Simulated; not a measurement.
**Sb started on an Al site next to an Al vacancy in wurtzite AlN, 95 atoms, charge 0**

All numbers come from an electronic-structure code (PAW, plane waves, no spin–orbit coupling) at the single k point (¼, ¼, ¼) without its symmetry partners. The atoms were relaxed with PBEsol in a fixed cell; other functionals are single points on those atoms unless said otherwise. The valence top and gap of the host come from its small cell on a dense mesh, with the band extrema sought between the mesh points, lined up by the mean potential, PBEsol gap 4.09 eV, HSE06 gap 5.54 eV.

Cell: a = 9.341 Å, b = 10.787 Å, c = 9.967 Å, α = 90.00°, β = 90.00°, γ = 90.00°.

Nearest atoms after relaxation, from the placed atom (for vacancies from the middle of the vacant sites): N at 1.91 Å, N at 1.99 Å, N at 2.00 Å, N at 2.07 Å, N at 2.87 Å, Al at 3.06 Å, Al at 3.06 Å, Al at 3.11 Å.

Chemical potentials μ are those of reference phases of the elements at zero temperature by the same functional (the usual solids, diamond for C, grey Sn, and the molecules H2, N2, O2, F2, Cl2, Br2 and S8).

```
functional  E(defect) − E(host) − Σ nμ + q·E_VBM (eV)  monopole (eV)  alignment (eV)  formation energy at E_F = VBM (eV)  moment (μB)            wall time, shared host
    PBEsol                                      11.90           0.00            0.00                               11.90          1.0  50 s on NVIDIA H100 (relaxation)
```

Question: Estimate the formation energy and moment that HSE06 gives on these atoms.

Answer: 12.68 eV at E_F = VBM, moment 1.0 μB.

HSE06 one-electron levels near the gap (the ten most localised at most), from the host's valence top:

| level (eV) | spin | filling | atoms sharing it | element of the atom with most weight |
| --- | --- | --- | --- | --- |
| -0.27 | down | 1.00 | 27.9 | N |
| -0.10 | down | 1.00 | 20.0 | N |
| -0.05 | up | 1.00 | 14.0 | N |
| 0.59 | up | 1.00 | 5.1 | N |
| 0.71 | down | 1.00 | 3.6 | N |
| 0.78 | up | 1.00 | 3.7 | N |
| 1.56 | down | 1.00 | 4.1 | N |
| 2.29 | down | 0.00 | 3.4 | N |
| 4.97 | up | 0.00 | 8.1 | Sb |
| 4.98 | down | 0.00 | 8.1 | Sb |

All elements are taken at their own reference at once; growth conditions shift these energies, within the limits that competing phases set.

One k point and a cell of this size can leave errors of several tenths of an eV in such numbers.
